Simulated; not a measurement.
**NaNbF6: computed properties**

Theory: DFT PBE, scalar-relativistic, plane waves, PAW.

Cutoff 420 eV; k points 6×6×4 on the computed 8-atom cell (Γ-centred); Gaussian smearing, width 0.02 eV; no spin polarisation.

The structure is relaxed at this level of theory with its symmetry kept, and needn't be the ground state of this composition.

```xyz
8
Lattice="5.3205 0.0000 0.0000 -2.6602 4.6076 0.0000 0.0000 0.0000 5.5165" Properties=species:S:1:pos:R:3 pbc="T T T"
Na    0.0000    3.0718    2.7582
Nb    2.6602    1.5359    0.0000
F     4.1366    1.7209    1.2157
F     1.7618    2.7219    1.2157
F     2.0823    0.1648    1.2157
F     4.1366    1.7209    4.3008
F     1.7618    2.7219    4.3008
F     2.0823    0.1648    4.3008
```

| Item | Value |
| --- | --- |
| Space group | P-6 (No. 174) |
| Volume per atom | 114.1 bohr³ |
| Formation energy from the elements' standard states (uncorrected) | -3.088 eV/atom |
| Kohn–Sham band gap | 4.94 eV, indirect from Γ to K |
| Orbital (Löwdin) character of the top 1 eV of the valence band | F 2p 99 % |
| Orbital (Löwdin) character of the lowest 1 eV of the conduction band | Nb 4d 68 %, F 2p 24 %, unprojected 5 % |
| Electron masses at the edge by direction of the standard setting (m_e; one valley, along these axes only; no spin-orbit coupling) | x: 11; y: 11; z: 4.2 |
| Hole masses at the edge by direction of the standard setting (m_e; one valley, along these axes only; no spin-orbit coupling) | x: over 30, 7.8; y: over 30, 7.3; z: 3.1, 3.1 |
| Bader charge by site (e) | Na (1 in the cell) 0.92, Nb (1 in the cell) 3.01, F (6 in the cell) -0.66 |

The cell was found from a structure generator's guess, not taken from experiment. Kohn–Sham gaps at this level usually fall short of measured ones. Löwdin shares on free-atom orbitals overweight diffuse shells in the empty bands.

Wall time of the runs with 8 atoms in the input, where recorded: PBE cell relaxation, 1.9 min; PBE single point, 2.2 min. They ran on one thread of Arm Neoverse V2. Launch command: `dft run input.yaml --threads 1 --pin off --max-ram 2560MiB --backend cpu --events-out ev --progress --plain --runs-dir out`. This isn't a like-for-like benchmark. The hosts were shared, and the program was a development build.
